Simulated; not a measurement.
## Coordination and Mo-95 quadrupole coupling in Si3Mo5 under strain

Cell: a structure deposited in the COD, relaxed with PBE at fixed cell and then changed (z compressed by 1 %, ions relaxed).

```cif
data_structure
_symmetry_space_group_name_H-M 'P 1'
_symmetry_Int_Tables_number 1
_cell_length_a 7.2219
_cell_length_b 7.2219
_cell_length_c 7.2219
_cell_angle_alpha 96.477
_cell_angle_beta 96.477
_cell_angle_gamma 140.751
_cell_volume 224.47
loop_
_atom_site_label
_atom_site_type_symbol
_atom_site_fract_x
_atom_site_fract_y
_atom_site_fract_z
_atom_site_occupancy
Si1 Si 0.75000 0.75000 0.00000 1
Si2 Si 0.25000 0.25000 0.00000 1
Si3 Si 0.16749 0.66749 0.83498 1
Si4 Si 0.66749 0.83251 0.50000 1
Si5 Si 0.83251 0.33251 0.16502 1
Si6 Si 0.33251 0.16749 0.50000 1
Mo7 Mo 0.25000 0.75000 0.50000 1
Mo8 Mo 0.75000 0.25000 0.50000 1
Mo9 Mo 0.72408 0.57689 0.30097 1
Mo10 Mo 0.57689 0.27592 0.85281 1
Mo11 Mo 0.27592 0.42311 0.69903 1
Mo12 Mo 0.42311 0.72408 0.14719 1
Mo13 Mo 0.77592 0.07689 0.85281 1
Mo14 Mo 0.92311 0.77592 0.69903 1
Mo15 Mo 0.22408 0.92311 0.14719 1
Mo16 Mo 0.07689 0.22408 0.30097 1
```

Atom numbers follow the list; atoms alike are taken as one site, whose name carries the number of the first.

Method: Kohn–Sham DFT, PBE, plane waves and PAW, scalar-relativistic, 420 eV cutoff, Γ-centred 8×8×8 k-points, Fermi–Dirac smearing 0.05 eV.

Q(Mo-95) = -22.00 mb.

Problem. Rank these Mo sites by |C_Q|, smallest first.
A. Mo7: 10 Mo at 2.43–3.01 Å, 4 Si at 2.58 Å
B. Mo9: 6 Si at 2.52–2.78 Å, 9 Mo at 2.71–3.22 Å

Solution. A (1.36 MHz, η = 0.00), B (2.13 MHz, η = 0.90).

An axis of threefold or higher order runs through Mo7, so V_zz lies along it and η is zero.

The run finds no gap above 0.1 eV (a metal, or nearly one), so the gradients can move by 10 % or more with the k-mesh. Without spin–orbit coupling (the program notes it for Mo) the gradients can shift by some per cent, and by up to a factor of two, as the program warns. At this changed cell the PBE pressure is 7 GPa.

Time and hardware: the run behind this (16 atoms in its input) took 33 s (wall time) on 4 threads of Intel Xeon Platinum 8375C (Ice Lake), with a peak memory of 1.6 GiB. Launch command: `dft run input.yaml --threads 4 --pin off --max-ram 8192MiB --backend cpu --events-out ev --progress --plain --runs-dir out`. The host was shared, and the program was a development build.
